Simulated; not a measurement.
Si₂Ge₃: start and end of a relaxation

This trial cell of Si₂Ge₃ was written down by chemical analogy (I-4, No. 82). Its size is a guess.

start.cif

```cif
data_structure
_symmetry_space_group_name_H-M 'I-4'
_symmetry_Int_Tables_number 82
_cell_length_a 8.7900
_cell_length_b 8.7900
_cell_length_c 5.5600
_cell_angle_alpha 90.000
_cell_angle_beta 90.000
_cell_angle_gamma 90.000
_cell_volume 429.59
loop_
_atom_site_label
_atom_site_type_symbol
_atom_site_symmetry_multiplicity
_atom_site_Wyckoff_symbol
_atom_site_fract_x
_atom_site_fract_y
_atom_site_fract_z
_atom_site_occupancy
Si1 Si 8 g 0.80000 0.40000 0.00000 1
Ge1 Ge 2 d 0.00000 0.50000 0.75000 1
Ge2 Ge 8 g 0.30000 0.40000 0.25000 1
Ge3 Ge 2 a 0.00000 0.00000 0.00000 1
```

These are results of DFT PBE, scalar-relativistic, plane waves, PAW, not measurements. Cutoff 420 eV, Gaussian smearing, Γ-centred meshes. Cell and atoms relax first on a coarse mesh, the cell is then made exact in the group found at 0.06 to 0.08 Å, and last on a converged mesh; the steps can't lower the symmetry of their start. No spin polarisation.

end.cif

```cif
data_structure
_symmetry_space_group_name_H-M 'I-4'
_symmetry_Int_Tables_number 82
_cell_length_a 8.9020
_cell_length_b 8.9020
_cell_length_c 5.6289
_cell_angle_alpha 90.000
_cell_angle_beta 90.000
_cell_angle_gamma 90.000
_cell_volume 446.07
loop_
_atom_site_label
_atom_site_type_symbol
_atom_site_symmetry_multiplicity
_atom_site_Wyckoff_symbol
_atom_site_fract_x
_atom_site_fract_y
_atom_site_fract_z
_atom_site_occupancy
Si1 Si 8 g 0.80121 0.40007 0.00017 1
Ge1 Ge 2 d 0.00000 0.50000 0.75000 1
Ge2 Ge 8 g 0.29676 0.39811 0.24436 1
Ge3 Ge 2 a 0.00000 0.00000 0.00000 1
```

The symmetry stays I-4 (No. 82). The volume per atom grows by 3.8 %, from 21.5 to 22.3 Å³. The shortest distance goes from 2.41 Å (Si–Ge and Ge–Ge) to 2.42 Å (Si–Ge).

```yaml
Volume_per_atom: 22.30 Å³
Density: 4.08 g/cm³
Energy_over_the_elements: +0.019 eV/atom
Gap_on_the_6×6×6_mesh_of_the_10-atom_cell: 0.61 eV
```

The zero of energy is the elements' standard structures at the same level; no fitted shifts are applied. The formation energy is too near zero to say whether this cell lies below the elements.

The last run used Gaussian smearing of 0.02 eV. Symmetry constrained the relaxation, so the result can be a saddle point.

Run times: of two of the runs behind this (PBE cell relaxation; inputs of 10 atoms), the shorter needed 24 s of wall time and the longer 99 s, on one thread of Intel Xeon 6975P-C (Granite Rapids). Launch command: `dft run input.yaml --threads 1 --pin off --max-ram 2560MiB --backend cpu --events-out ev --progress --plain --runs-dir out`. The hosts were shared with other jobs. The program was a development build.
